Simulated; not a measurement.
## ¹¹⁹Sn Mössbauer parameters in SnO under strain

Cell: a structure deposited in the COD, relaxed with PBE at fixed cell and then changed (z stretched by 1 %, ions relaxed).

```cif
data_structure
_symmetry_space_group_name_H-M 'P 1'
_symmetry_Int_Tables_number 1
_cell_length_a 3.7986
_cell_length_b 3.7986
_cell_length_c 11.2312
_cell_angle_alpha 90.000
_cell_angle_beta 90.000
_cell_angle_gamma 97.685
_cell_volume 160.61
loop_
_atom_site_label
_atom_site_type_symbol
_atom_site_fract_x
_atom_site_fract_y
_atom_site_fract_z
_atom_site_occupancy
Sn1 Sn 0.00001 0.99999 0.98483 1
Sn2 Sn 0.99999 0.00001 0.48483 1
Sn3 Sn 0.49987 0.50013 0.27216 1
Sn4 Sn 0.50013 0.49987 0.77216 1
O5 O 0.99999 0.49998 0.37850 1
O6 O 0.00001 0.50002 0.87850 1
O7 O 0.50002 0.00001 0.37850 1
O8 O 0.49998 0.99999 0.87850 1
```

Atoms are numbered from 1 in the order listed; like atoms form one site, named after its first atom.

Level of theory: DFT, PBE, plane waves and PAW, scalar-relativistic, 420 eV cutoff, Γ-centred 8×8×3 k-points, Fermi–Dirac smearing 0.02 eV.

Isomer shifts (against SnO₂) follow from the electron density at the nucleus, δ = α(ρ − ρ₀), with α = 0.099 mm s⁻¹ a₀³ and ρ₀ = 183191.44 a₀⁻³ from a line fitted to 8 measured compounds at this level of theory (rms miss 0.12 mm/s). ΔE_Q = ½eQV_zz(1 + η²/3)^½ with Q = -0.132 b for the 23.9 keV state.

**Question.** What would the ¹¹⁹Sn spectrum's parameters be?

**Answer.** 

```csv
site,atoms,first shell,ρ − ρ₀ (a₀⁻³),δ (mm/s),ΔE_Q (mm/s),η
Sn,"1, 2, 3, 4",4 O at 2.24 Å,28.4,2.81,1.56,0.31
```

The shift of Sn is typical of Sn(II), and the large splitting points to a stereochemically active lone pair.

Without spin–orbit coupling (the program notes it for Sn) the gradients can shift by some per cent, and by up to a factor of two, as the program warns. The database positions were far from equilibrium, so the relaxed structure may not be the compound's real one.

Timing: the run behind this (8 atoms in its input) needed 52 s of wall time on one thread of Intel Xeon 6975P-C (Granite Rapids), with a peak memory of 0.6 GiB. Launch command: `dft run input.yaml --threads 1 --pin off --max-ram 3072MiB --backend cpu --events-out ev --progress --plain --runs-dir out`. The host was shared, so the time is rough. The program was a development build.
